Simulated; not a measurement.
The calculation used DFT PBE, scalar-relativistic, plane waves, PAW. Settings: cutoff 420 eV, Γ-centred meshes spaced at most about 0.3 Å⁻¹, and about 0.25 Å⁻¹ or finer for metals (2π included), Gaussian smearing. Spin is collinear in cells that carry moments; the others ran without spin or lost their moments.

Each guess is relaxed in cell and atoms at zero pressure, on a coarse mesh first where it starts far from rest and then on a converged one. The steps can't lower the symmetry of the start, but it can rise. Energies are static (0 K, no zero-point motion).

Two unrelaxed guesses for TiBrF4:

Guess 1. (collinear spin from parallel moments)

```cif
data_structure
_symmetry_space_group_name_H-M 'P4/mmm'
_symmetry_Int_Tables_number 123
_cell_length_a 3.5664
_cell_length_b 3.5664
_cell_length_c 6.1048
_cell_angle_alpha 90.000
_cell_angle_beta 90.000
_cell_angle_gamma 90.000
_cell_volume 77.65
loop_
_atom_site_label
_atom_site_type_symbol
_atom_site_symmetry_multiplicity
_atom_site_Wyckoff_symbol
_atom_site_fract_x
_atom_site_fract_y
_atom_site_fract_z
_atom_site_occupancy
Ti1 Ti 1 d 0.50000 0.50000 0.50000 1
Br1 Br 1 a 0.00000 0.00000 0.00000 1
F1 F 2 h 0.50000 0.50000 0.78722 1
F2 F 2 e 0.50000 0.00000 0.50000 1
```

Guess 2. (collinear spin from parallel moments)

```cif
data_structure
_symmetry_space_group_name_H-M 'P6/mmm'
_symmetry_Int_Tables_number 191
_cell_length_a 3.5683
_cell_length_b 3.5683
_cell_length_c 7.8281
_cell_angle_alpha 90.000
_cell_angle_beta 90.000
_cell_angle_gamma 120.000
_cell_volume 86.32
loop_
_atom_site_label
_atom_site_type_symbol
_atom_site_symmetry_multiplicity
_atom_site_Wyckoff_symbol
_atom_site_fract_x
_atom_site_fract_y
_atom_site_fract_z
_atom_site_occupancy
Ti1 Ti 1 b 0.00000 0.00000 0.50000 1
Br1 Br 1 a 0.00000 0.00000 0.00000 1
F1 F 4 h 0.33333 0.66667 0.76643 1
```

Question: Where do they end, and which end is lower?

Answer: Guess 1 ends lower, by 1.10 eV/atom. Guess 1: P4/mmm at 12.9 Å³/atom → P4/mmm at 23.4 Å³/atom; Guess 2: P6/mmm at 14.4 Å³/atom → P6/mmm at 16.8 Å³/atom. Counting Br or F atoms around Ti (for each partner element, those within 1.25 times its shortest distance or 1.15 times the sum of covalent radii, where it is the nearest in units of that sum or under 1.3), the end of guess 1 has Ti 6 and the end of guess 2 has Ti 12. End of guess 1. Conventional cell: a = 3.879 Å, c = 9.321 Å. Ti is surrounded by 2 F at 1.78 Å and 4 F at 1.94 Å; Br is surrounded by 4 Br at 3.88 Å and 8 F at 3.97 Å (long against covalent radii, as for large ions); F on a site of symmetry 4mm has 1 Ti at 1.78 Å, 4 F at 2.64 Å, 1 F at 3.57 Å, 4 F at 3.88 Å and 4 Br at 3.97 Å; 1 more site not described. End of guess 2. Conventional cell: a = 3.548 Å, c = 9.268 Å. Ti is surrounded by 12 F at 2.32 Å; Br is surrounded by 6 Br at 3.55 Å (long against covalent radii, as for large ions); F has 3 F at 2.05 Å, 1 F at 2.19 Å and 3 Ti at 2.32 Å.

Ends held by symmetry can be saddle points. Weakly bound directions are ill-defined at this level, which has no dispersion term (P4/mmm, P6/mmm), and this can change margins and order among such cells. In such compounds of Ti a zero gap at this level may well be an artefact, since no Hubbard U is applied. In P4/mmm an odd number of electrons in the primitive cell allows no gap without spin; a larger cell or a magnetic state could open one. The magnetic state reached may not be the lowest. Some candidate types were left out of the draw beforehand, so a known form may be missing.
